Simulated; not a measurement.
Polymorphs of CdO5

Theory: DFT PBE, scalar-relativistic, plane waves, PAW. Settings: cutoff 420 eV, Γ-centred meshes spaced at most about 0.3 Å⁻¹, and about 0.25 Å⁻¹ or finer for metals (2π included), Gaussian smearing. Spin is collinear in cells that carry moments; the others ran without spin or lost their moments.

The zero of energy is the elements' standard structures at the same level (O₂ as a molecule); no fitted shifts are applied.

Temperature and zero-point effects are left out. Larger cells and other orderings weren't all tried, so the list isn't exhaustive. For metals, differences of a few meV/atom aren't resolved. No dispersion correction is applied, so the spacing and binding between layers, chains or molecules are poorly described (P6/mmm at 22.4 Å³/atom, P-6m2, P6/mmm at 13.5 Å³/atom), and this can change margins and order among such cells. A magnetic state wasn't ruled out in cells without spin, among them P6/mmm at 10.1 Å³/atom. The magnetic state reached may not be the lowest.

Invented guesses were relaxed alike, and ends that match in structure, energy and magnetic state were merged. ΔE counts from the first row. Coordination counts O atoms around Cd (those within 1.25 times the shortest such distance or 1.15 times the sum of covalent radii; the shortest distance is added where it is long for a bond). The ends were matched against large subsets of the Crystallography Open Database and the Materials Project, so a missing match doesn't prove that a structure is unreported.

| # | reached from | type and space group | atoms | Å³/atom | coordination | ΔE (meV/atom) | gap on mesh (eV) | moments | in databases |
| --- | --- | --- | --- | --- | --- | --- | --- | --- | --- |
| 1 | random cell | P6/mmm (No. 191) | 6 | 22.4 | Cd 6 | 0 | 0.00 | parallel, 0.4 μB | no match |
| 2 | Mg5In type (P-62m) | P-62m (No. 189) | 6 | 11.1 | Cd 12 from 2.5 Å | 698 | 0.00 | parallel, 1.6 μB | no match |
| 3 | Li5Mg type (P-6m2) | P-6m2 (No. 187) | 6 | 16.3 | Cd 6 | 743 | 0.00 | parallel, 1.5 μB | no match |
| 4 | ZrCu5 type (F-43m) | F-43m (No. 216) | 6 | 10.1 | Cd 16 from 2.6 Å | 805 | 0.00 | parallel, 0.8 μB | no match |
| 5 | random cell | P6/mmm (No. 191) | 6 | 13.5 | Cd 6 | 807 | 0.00 | parallel, 1.6 μB | no match |
| 6 | CeFe5 type (P6/mmm) | P6/mmm (No. 191) | 6 | 10.1 | Cd 18 from 2.9 Å | 814 | 0.00 | none | no match |

The lowest: Space group P6/mmm (No. 191), hexagonal, a = 4.396 Å, c = 8.047 Å. Cd is surrounded by 6 O at 2.20 Å; O on a site of symmetry 6mm has 1 O at 1.22 Å; O on a site of symmetry mmm is surrounded by 4 O at 2.20 Å and 2 Cd at 2.20 Å. Its energy over the elements is +0.52 eV/atom. It can't be a ground state, since the elements alone are lower. An observed structure of this formula, if there is one, may be missing.

```
CELL_PARAMETERS angstrom
4.39620 0.00000 0.00000
-2.19810 3.80722 0.00000
0.00000 0.00000 8.04682
ATOMIC_POSITIONS crystal
Cd 0.00000 0.00000 0.00000
O 0.00000 0.00000 0.57562
O 0.00000 0.00000 0.42438
O 0.50000 0.00000 0.00000
O 0.00000 0.50000 0.00000
O 0.50000 0.50000 0.00000
```

The second: Space group P-62m (No. 189), hexagonal, a = 4.337 Å, c = 4.107 Å. Around Cd lie 12 O at 2.50 Å; O on a site of symmetry m2m has 10 O at 2.48–2.52 Å and 2 Cd at 2.50 Å; O on a site of symmetry -6 is surrounded by 9 O at 2.50–2.52 Å and 3 Cd at 2.50 Å. Counting O atoms around Cd, the first has Cd 6 and the second has Cd 12 from 2.5 Å. The first holds O–O pairs (shortest 1.22 Å, as in O₂); in the second the shortest O–O distance is 2.48 Å. Cells relaxed within their symmetry can be saddle points. Some structure types and database cells were kept out of the candidates from the start, so a known form may be missing.
